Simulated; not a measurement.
CuO under changes of volume

One of the cells (8.316 Å³/atom); the others are scaled copies at fixed shape and fractional positions:

```
Cu O
1.0
     2.55255    0.00000    0.00000
     0.00000    2.55255    0.00000
     0.00000    0.00000    2.55255
Cu O
1 1
Direct
  0.00000 0.00000 0.00000
  0.50000 0.50000 0.50000
```

Measurements of this composition are mostly on another form, of space group No. 15.

- Program: an electronic-structure code
- Functional: PBE
- Potentials or basis: built-in PAW
- Cutoff: 420 eV (not typed: the program's choice for these potentials)
- k mesh: 10 × 10 × 10
- Occupations: fermi-dirac, width 0.05 eV
- Spin: no spin polarisation

```csv
volume (Å³/atom),energy over the lowest point (meV/atom),pressure (GPa)
7.817,133.95,39.6
7.983,96.62,32.7
8.149,?,?
8.316,41.87,20.8
8.482,23.21,15.8
8.648,9.37,11.2
8.815,0.00,7.1
```

Question: What does the run at 8.149 Å³/atom give?

Answer: Energy over the lowest point 66.21 meV/atom; pressure 26.4 GPa.

Worked out: A Birch-Murnaghan fit of order 3 (a polynomial in V^(-2/3)) to the other rows has no minimum within the range. It gives 66.23 meV/atom at 8.149 Å³/atom, against the run's 66.21, and -dE/dV = 26.3 GPa, against 26.4.

Energies are extrapolated to zero smearing.

Caveats: an odd number of electrons without spin polarisation forces a metal; a magnetic or distorted state may lie lower; the run has no spin polarisation.

Time and hardware: 7 timed runs behind this (PBE single point; inputs of 2 atoms) took 0.62 to 1.1 s of wall time each (median 0.75 s), on 2 threads of Intel Xeon Platinum 8488C (Sapphire Rapids). Launch command: `dft run input.yaml --threads 2 --pin off --max-ram 5120MiB --backend cpu --events-out ev --progress --plain --runs-dir out`. The hosts were shared, so the times are rough. The program was a development build.
